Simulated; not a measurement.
Method: PBE, scalar-relativistic; no spin polarisation; PAW, 420 eV, Γ-centred 10×10×10 mesh, 0.05 eV Gaussian smearing. The datasets are the program's generated set soft_2.

A crystal of composition ZrX, relaxed at this level of theory, gives this pattern between 10° and 80°.

Cu Kα1 powder pattern (kinematic, no thermal factors).
| 2θ (°) | relative intensity |
| --- | --- |
| 26.55 | 16 |
| 37.90 | 100 |
| 46.87 | 5 |
| 54.68 | 17 |
| 61.79 | 7 |
| 68.46 | 36 |

Task: Which lattice and cell does the pattern come from?

Result: Cubic, space group Pm-3m (No. 221), a = 3.354 Å, b = 3.354 Å, c = 3.354 Å, α = 90.00°, β = 90.00°, γ = 90.00°. The line positions fix the lattice at most, not the space group, and lines under 1 % of the strongest aren't listed; this is the group of the computed cell.

A compound ZrX has these computed properties.

```yaml
Band_gap: zero (metallic)
Density_of_states_at_the_Fermi_level: 1.0 states/(eV·atom)
Bader_charges: Zr 1.60; X -1.60 e
Formation_energy_from_the_elements_0_K_uncorrected: -0.93 eV/atom
Bulk_modulus_Birch–Murnaghan: 169 GPa
Pressure_derivative_B0′: 4.5
```

Sites: Zr on 1a, X on 1b.

Task: Which element is X?
A. Hg
B. Os
C. Ir
D. Pt

Result: D. X is Pt, so the compound is ZrPt.

The start was a prototype's sites filled with these elements; the Crystallography Open Database holds the compound in this structure.

Scalar-relativistic only: spin–orbit splittings of the heavy atoms' levels are missing. The relaxed cell is 4 % larger in volume than the cell of this structure in the Crystallography Open Database (18.13 Å³/atom, 1964).

Time and hardware: 8 of the runs behind this (PBE single point; inputs of 2 atoms) needed 1.4 to 9.3 s of wall time each (median 1.6 s), on 2 threads of Arm Neoverse V1. Launch command: `dft run input.yaml --threads 2 --pin off --max-ram 2662MiB --backend cpu --events-out ev --progress --plain --runs-dir out`. The hosts were shared, so the times are rough. The program was a development build.
